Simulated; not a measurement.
## F started on a P site in zincblende InP, 64 atoms, charge +2

All numbers come from an electronic-structure code (PAW, plane waves, no spin–orbit coupling) at the single k point (¼, ¼, ¼) without its symmetry partners. The atoms were relaxed with PBEsol in a fixed cell; other functionals are single points on those atoms unless said otherwise. The valence top and gap of the host come from its small cell on a dense mesh, with the band extrema sought between the mesh points, lined up by the mean potential, PBEsol gap 0.57 eV, HSE06 gap 1.44 eV, r²SCAN gap 1.11 eV. The charge correction uses an assumed dielectric constant of 12.5.

Cell: a = 11.756 Å, b = 11.756 Å, c = 11.756 Å, α = 90.00°, β = 90.00°, γ = 90.00°.

Nearest atoms after relaxation, from the placed atom (for vacancies from the middle of the vacant sites): In at 2.24 Å, In at 2.25 Å, In at 3.42 Å, In at 3.45 Å.

Chemical potentials μ are those of reference phases of the elements at zero temperature by the same functional (the usual solids, diamond for C, grey Sn, and the molecules H2, N2, O2, F2, Cl2, Br2 and S8).

| functional | E(defect) − E(host) − Σ nμ + q·E_VBM (eV) | monopole (eV) | alignment (eV) | formation energy at E_F = VBM (eV) | moment (μB) | wall time, shared host |
| --- | --- | --- | --- | --- | --- | --- |
| PBEsol | -2.28 | 0.56 | -0.28 | -2.00 | 0 (no spin) | 31 s on NVIDIA H100 (relaxation) |
| HSE06 | -2.99 | 0.56 | -0.26 | -2.69 | 0 (no spin) | 68 s on NVIDIA H100 |
| r²SCAN | -2.56 | 0.56 | -0.27 | -2.27 | 0 (no spin) | 16 s on NVIDIA H100 |

Question: How does the monopole term follow by hand for this cubic cell?

Answer: q²·α·e²/(4πε₀)/(2εL) with the Madelung constant α = 2.837 and e²/4πε₀ = 14.40 eV·Å: 4 × 2.837 × 14.40 / (2 × 12.5 × 11.756) = 0.56 eV.

HSE06 one-electron levels near the gap (the ten most localised at most), from the host's valence top, not corrected for the charge's images:

```tsv
level (eV)	spin	filling	atoms sharing it	element of the atom with most weight
-0.23	both	2.00	43.9	spread
-0.23	both	2.00	44.1	spread
```

r²SCAN one-electron levels near the gap (the ten most localised at most), from the host's valence top, not corrected for the charge's images:

```tsv
level (eV)	spin	filling	atoms sharing it	element of the atom with most weight
-0.20	both	2.00	43.6	spread
-0.20	both	2.00	43.8	spread
```

All elements are taken at their own reference at once; growth conditions shift these energies, within the limits that competing phases set.

One k point and a cell of this size can leave errors of several tenths of an eV in such numbers.
